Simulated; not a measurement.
Two free-standing sheets computed with a PAW code: MoGe₂As₄ (MoSi2N4-type monolayer, relaxed with r2SCAN, a = 3.662 Å); ZrS₂ (1T monolayer, relaxed with r2SCAN, a = 3.693 Å). These are one-electron levels of isolated sheets against the vacuum level; interface dipoles and quasiparticle corrections are left out. Simulated, non-magnetic, generated structures, which need not be known phases.

```csv
level,MoGe2As4 valence top (eV),MoGe2As4 conduction bottom (eV),ZrS2 valence top (eV),ZrS2 conduction bottom (eV)
PBE,-4.96,-4.48,-6.49,-5.23
r2SCAN,-5.17,-4.62,-6.82,-5.23
HSE06,-5.32,-4.56,-7.13,-5.06
PBE0,-5.61,-4.28,-7.48,-4.72
```

(1) Work out the band offsets of the pair with HSE06.

(2) Which type of alignment is that, and where do carriers collect?

(3) What is the lattice mismatch?

(4) Do the edges of ZrS₂ straddle the water redox levels at pH 0, −4.44 and −5.67 eV?

Results:

(1) Valence offset: -5.32 − (-7.13) = 1.81 eV, with MoGe₂As₄ on top. Conduction offset: |-4.56 − (-5.06)| = 0.50 eV, with ZrS₂ lower.

(2) Type II: holes collect in MoGe₂As₄ and electrons in ZrS₂, across an interlayer gap of -5.06 − (-5.32) = 0.26 eV. The levels disagree: PBE type III, r2SCAN type III, HSE06 type II, PBE0 type II.

(3) (3.693 − 3.662)/3.662 = +0.8 %, small enough for a commensurate stack with little strain.

(4) The conduction bottom, -5.06 eV, lies 0.62 eV below H⁺/H₂, and the valence top, -7.13 eV, 1.46 eV below O₂/H₂O: no.

The runs are scalar-relativistic, without spin-orbit coupling.

Where an edge lies off the special points, it is a point of the mesh or the k point where a search put PBE's edge or least direct gap, reused for the other functionals, whose own edges may lie a little apart; PBE's own value is read along its path and can be a few hundredths of an eV high.

The meshes of the hybrids are coarse, so their gaps aren't converged to the digits shown.

For some runs the program warns that the potential is rough where the density is thin, which bears on empty states near the vacuum.

Timing: 12 timed runs behind this (inputs of 3 to 7 atoms) took 4.4 s to 11 min of wall time each (median 20 s), on 2 to 4 threads of AMD EPYC 7R13 (Zen 3) or AMD EPYC 9R45 (Zen 5), plus one NVIDIA H100 GPU for 4 of the runs. Of these: PBE band structure (2 runs), 4.4 to 11 s each on 2 to 4 threads; HSE06 single point (2 runs), 27 s to 11 min each on 2 to 4 threads, plus one NVIDIA H100 GPU for one of the runs. Each time covers all that its run computed. The hosts were shared, so the times are rough. The program was a development build.
